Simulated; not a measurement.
CdBr2 in the CdCl2-type structure, relaxed with r2SCAN+rVV10: 5 runs in a plane-wave code, each a calculation of independent-particle optics. It is trigonal, R-3m (No. 166); a = 3.982 Å, c = 18.851 Å in the conventional setting, 28.76 Å³ an atom. Cd has 6 Br at 2.78 Å; Br has 3 Cd at 2.78 Å. Calculated for a static, non-magnetic cell.

```
Cd Br
1.0
     1.99076    1.14937    6.28369
    -1.99076    1.14937    6.28369
     0.00000   -2.29873    6.28369
Cd Br
1 2
Direct
  0.00000 0.00000 0.00000
  0.25027 0.25027 0.25027
  0.74973 0.74973 0.74973
```

On meshes this coarse, single peaks can be features of the mesh. No local fields, no excitons; the zone sum runs over the cells of the mesh, and ε∞ includes the bands left out of the spectrum. Up to four peaks are listed, those above 15 % of the tallest and inside the complete range; the four can differ from row to row. Rows marked drawn have settings drawn at random (some not listed).

```tsv
functional	k mesh	broadening (eV)	scissors (eV)	range (eV)	settings	direct gap on the mesh before scissors (eV)	ε∞ xx	ε∞ yy	ε∞ zz	complete up to (eV)	tallest peaks of mean ε₂ (eV)
PBE	6×6×6	0.1	0.00	0–16	chosen	2.99	4.71	4.71	4.56	16.0	5.25 6.80 8.55 9.35
r2SCAN	6×6×6	0.1	0.00	0–16	chosen	3.63	4.21	4.21	4.08	16.0	5.85 7.40 9.25 9.55
PBE	6×6×6	0.1	1.22 (to HSE06)	0–16	chosen	2.99	4.17	4.17	4.05	16.0	6.45 8.00 9.80 10.60
r2SCAN	6×6×6	0.03	0.00	0.5–20	drawn	3.63	4.21	4.21	4.08	20.0	5.80 7.40 9.60 9.90
r2SCAN	8×8×8	0.4	0.00	2–6	drawn	3.63	4.22	4.22	4.09	6.0	5.90
```

The fundamental gap is indirect (2.81 eV with PBE on 6×6×6); the table holds the direct one.

Spin-orbit coupling is left out.

Time and hardware: 5 timed runs behind this (inputs of 3 atoms) needed 15 to 39 s of wall time each (median 24 s), on 4 threads of Arm Neoverse V2. Launch command: `dft run input.yaml --threads 4 --pin off --max-ram 3686MiB --backend cpu --events-out ev --progress --plain --runs-dir out`. The hosts were shared, and the program was a development build.
